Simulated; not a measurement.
Level of theory: DFT PBE, scalar-relativistic, plane waves, PAW. Settings: cutoff 420 eV, Γ-centred meshes spaced at most about 0.3 Å⁻¹ (2π included), Gaussian smearing. No spin polarisation.

Temperature and zero-point effects are left out.

Two forms of Al2GaN3 were relaxed alike.

A.

```
CELL_PARAMETERS angstrom
5.46853 0.00000 0.00000
-2.73426 4.73588 0.00000
0.00000 0.00000 5.10316
ATOMIC_POSITIONS crystal
Al 0.66880 0.00000 0.99726
Al 0.33120 0.33120 0.99726
Al 0.00000 0.66880 0.99726
Al 0.00000 0.00000 0.49864
Ga 0.66667 0.33333 0.49852
Ga 0.33333 0.66667 0.49852
N 0.67553 0.00000 0.37155
N 0.32447 0.32447 0.37155
N 0.00000 0.67553 0.37155
N 0.00000 0.00000 0.87386
N 0.66667 0.33333 0.88702
N 0.33333 0.66667 0.88702
```

B.

```
CELL_PARAMETERS angstrom
-1.57551 1.57551 6.66035
1.57551 -1.57551 6.66035
1.57551 1.57551 -6.66035
ATOMIC_POSITIONS crystal
Al 0.66858 0.66858 0.00000
Al 0.33142 0.33142 0.00000
Ga 0.00000 0.00000 0.00000
N 0.75000 0.25000 0.50000
N 0.08811 0.58811 0.50000
N 0.41189 0.91189 0.50000
```

Problem. Which form is favoured at zero pressure, and by what margin per atom?

Solution. A is lower, by 13 meV/atom. A has Al and Ga ordered on wurtzite sites, space group P31m (No. 157), 11.0 Å³/atom and a gap of 3.20 eV on its mesh; B has Al and Ga ordered on zinc blende sites, space group I-4m2 (No. 119), 11.0 Å³/atom and a gap of 3.02 eV. In A, around Al on a site of symmetry m lie 4 N at 1.91–1.92 Å; around Ga lie 4 N at 1.96–1.98 Å; N on a site of symmetry m is surrounded by 2 Al at 1.89–1.91 Å and 2 Ga at 1.96 Å; 3 more sites not described. In B, Al has 4 N at 1.91 Å; around Ga lie 4 N at 1.96 Å; N on a site of symmetry -4m2 is surrounded by 4 Al at 1.91 Å; 1 more site not described. Both come from invented guesses.

Kohn–Sham gaps at this level usually fall short of measured ones. Cells relaxed within their symmetry can be saddle points.
